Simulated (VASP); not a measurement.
# TiO2 (I4_1/amd) in VASP: notebook, part 2 of 2

VASP 6.6.1.

### 3 Electrostatic potential, PBE+D3(BJ)

This run uses another cell than the first one, of 11.47 Å³/atom, 1.007 times its volume.

Input file INCAR:

```
SYSTEM = TiO2
PREC = Accurate ; ENCUT = 520
EDIFF = 1E-7 ; ISMEAR = 0
SIGMA = 0.02 ; LREAL = .False.
LASPH = .True. ; NELM = 100
ALGO = Normal ; ISIF = 2
LWAVE = .False. ; LCHARG = .True.
GGA = PE ; IVDW = 12
LVHAR = .True.
```

Input file KPOINTS:

```
Automatic mesh
0
Gamma
  8 8 10
  0 0 0
```

Input file POSCAR:

```
TiO2                                    
1.0
   -1.8948189791      1.8948189791      4.7902727238
    1.8948189791     -1.8948189791      4.7902727238
    1.8948189791      1.8948189791     -4.7902727238
  Ti              O             
     2     4
Direct
     0.0000000000000000    0.0000000000000000    0.0000000000000000
     0.7500000000000000    0.2500000000000000    0.5000000000000000
     0.2080889655417692    0.2080889655417692    0.0000000000000000
     0.9580889655417691    0.4580889655417692    0.5000000000000000
     0.5419110344582309    0.0419110344582308    0.5000000000000000
     0.7919110344582309    0.7919110344582309    0.0000000000000000
```

Potentials or basis: VASP PAW PBE potentials, release 64 (Ti_sv, O).

Started as:

```console
cat potpaw_PBE.64/Ti_sv/POTCAR potpaw_PBE.64/O/POTCAR > POTCAR
mpirun -np 1 vasp_std > vasp.out
```

OUTCAR:

```text
SYSTEM = TiO2
   PREC = Accurate
   ENCUT = 520
   EDIFF = 1E-7
   ISMEAR = 0
   LREAL = .False.
   LASPH = .True.
   NELM = 100
   ISIF = 2
   GGA = PE
   IVDW = 12
 IVDW          = 12

 ion  position               nearest neighbor table
   1  0.000  0.000  0.000-   5 1.94   4 1.94   5 1.94   4 1.94   3 1.99   6 1.99
   2  0.750  0.250  0.500-   6 1.94   3 1.94   6 1.94   3 1.94   4 1.99   5 1.99
   3  0.208  0.208  0.000-   2 1.94   2 1.94   1 1.99
   4  0.958  0.458  0.500-   1 1.94   1 1.94   2 1.99
   5  0.542  0.042  0.500-   1 1.94   1 1.94   2 1.99
   6  0.792  0.792  0.000-   2 1.94   2 1.94   1 1.99

  LATTYP: Found a body centered tetragonal cell.
 ALAT       =     3.7896379582
 C/A-ratio  =     2.5280899002

  Lattice vectors:

 A1 = (  -1.8948189791,   1.8948189791,   4.7902727238)
 A2 = (   1.8948189791,  -1.8948189791,   4.7902727238)
 A3 = (   1.8948189791,   1.8948189791,  -4.7902727238)

Analysis of symmetry for initial positions (statically):
=====================================================================
 Subroutine PRICEL returns:
 Original cell was already a primitive cell.

 Routine SETGRP: Setting up the symmetry group for a
[... 206 lines left out ...]
 fundamental gap:      2.0945560085
 Fermi energy:         3.4766871900

 k-point     1 :       0.0000    0.0000    0.0000
  band No.  band energies     occupation
      1     -53.1163      2.00000
      2     -53.0595      2.00000
      3     -29.5656      2.00000
      4     -29.3359      2.00000
      5     -29.3359      2.00000
      6     -29.2683      2.00000
[... 733 lines left out ...]
     27       6.8184      0.00000
     28       6.9552      0.00000

 [... further k-points ...]

------------------------ aborting loop because EDIFF is reached ----------------------------------------

 Edisp (eV)   -1.34135

 E8    (eV) :    -0.5329

  FORCE on cell =-STRESS in cart. coord.  units (eV):
  Direction    XX          YY          ZZ          XY          YZ          ZX
  --------------------------------------------------------------------------------------
  -------------------------------------------------------------------------------------
  Total       0.10421     0.10421     0.09834     0.00000     0.00000     0.00000
  in kB       2.42695     2.42695     2.29031     0.00000     0.00000     0.00000
  external pressure =        2.38 kB  Pullay stress =        0.00 kB

 VOLUME and BASIS-vectors are now :
 -----------------------------------------------------------------------------
  energy-cutoff  :      520.00
  volume of cell :       68.79
      direct lattice vectors                 reciprocal lattice vectors
    -1.894818979  1.894818979  4.790272724     0.000000000  0.263877450  0.104378191
     1.894818979 -1.894818979  4.790272724     0.263877450  0.000000000  0.104378191
     1.894818979  1.894818979 -4.790272724     0.263877450  0.263877450  0.000000000

 POSITION                                       TOTAL-FORCE (eV/Angst)
 -----------------------------------------------------------------------------------
      0.00000      0.00000      0.00000        -0.000000     -0.000000     -0.000000
      0.00000      1.89482      2.39514        -0.000000     -0.000000     -0.000000
      0.00000      0.00000      1.99361         0.000000     -0.000000      0.005719
      0.00000      1.89482      4.38874        -0.000000      0.000000      0.005719
     -0.00000      1.89482      0.40153        -0.000000      0.000000     -0.005719
      0.00000      0.00000      7.58694         0.000000     -0.000000     -0.005719
 -----------------------------------------------------------------------------------
    total drift:                               -0.000000      0.000000      0.000000

  FREE ENERGIE OF THE ION-ELECTRON SYSTEM (eV)
  ---------------------------------------------------
  free  energy   TOTEN  =       -55.1889374861 eV

  energy  without entropy=      -55.1889374861  energy(sigma->0) =      -55.18893749
```

stdout:

```text
POSCAR found type information on POSCAR TiO
 POSCAR found :  2 types and       6 ions
 scaLAPACK will be used
 LDA part: xc-table for (Slater+PW92), standard interpolation
 -----------------------------------------------------------------------------
|                                                                             |
|           W    W    AA    RRRRR   N    N  II  N    N   GGGG   !!!           |
|           W    W   A  A   R    R  NN   N  II  NN   N  G    G  !!!           |
|           W    W  A    A  R    R  N N  N  II  N N  N  G       !!!           |
|           W WW W  AAAAAA  RRRRR   N  N N  II  N  N N  G  GGG   !            |
|           WW  WW  A    A  R   R   N   NN  II  N   NN  G    G                |
|           W    W  A    A  R    R  N    N  II  N    N   GGGG   !!!           |
|                                                                             |
|     Your reciprocal lattice and k-lattice belong to different lattice       |
|     classes:                                                                |
|                                                                             |
|        The reciprocal lattice is body-centered tetragonal,                  |
|        whereas your k-lattice is base-centered monoclinic.                  |
|                                                                             |
|     Results are often still useful ...                                      |
|                                                                             |
 -----------------------------------------------------------------------------

 POSCAR, INCAR and KPOINTS ok, starting setup
 FFT: planning ... GRIDC
 FFT: planning ... GRID_SOFT
 FFT: planning ... GRID
 WAVECAR not read
 entering main loop
```

It took 15 min on 1 thread of Intel Xeon Platinum 8559C (Emerald Rapids), shared host; peak memory 0.43 GiB.

Results:

- Free energy: -55.1889 eV
- Pressure: 0.2 GPa
- Largest force: 0.006 eV/Å
- Band gap on the k mesh: 2.09 eV, indirect (least direct gap 2.49 eV)
- Dispersion energy per atom: -0.224 eV

Forces on the atoms (eV/Å):
```
Ti   0.000  0.000  0.000
Ti   0.000  0.000  0.000
O    0.000  0.000  0.006
O    0.000  0.000  0.006
O    0.000  0.000 -0.006
O    0.000  0.000 -0.006
```

A k mesh can miss the band edges. PBE gaps usually lie below the measured ones, often by a third to a half.
